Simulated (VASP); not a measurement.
In TiFe (CsCl type) the Ti atom of the primitive cell, with all its periodic images, is moved by 0.06 Å along [111].

```yaml
crystal:
  lattice:
    - [2.95000, 0.00000, 0.00000]
    - [0.00000, 2.95000, 0.00000]
    - [0.00000, 0.00000, 2.95000]
  atoms:
    - { symbol: Ti, position: [0.01174, 0.01174, 0.01174] }
    - { symbol: Fe, position: [0.50000, 0.50000, 0.50000] }
```
Lattice in Å, positions in fractions of it.

The calculation used HSE06, plane waves, standard recommended PAW potentials in VASP.

Cutoff 381 eV; orbitals from an earlier step on the same cell; potentials Ti_sv Fe_pv; PREC = Accurate; HFSCREEN = 0.208; HFRCUT = 0; PRECFOCK = Normal; k-mesh 4×4×4 Γ-centred; Fermi–Dirac smearing of 0.1 eV; no spin polarisation.

(1) What force results?

Results:

(1) The force on it along the displacement is -0.4315 eV/Å, a force constant of 7.19 eV/Å². The cell stands under a pressure of -5.1 GPa, which shifts the constant from its value at the relaxed volume.

```csv
atom,Fx (eV/Å),Fy (eV/Å),Fz (eV/Å)
Ti1,-0.2491,-0.2491,-0.2491
Fe2,0.2491,0.2491,0.2491
```

The k-mesh is coarse, so these values belong to this mesh and can lie far from the converged ones. Potentials made with PBE were used with another functional.

The VASP run behind this (2 atoms in its input) took 27 min of wall time on one MPI rank (processor not recorded). Launch command: `vasp_std`. The host was shared with other jobs.
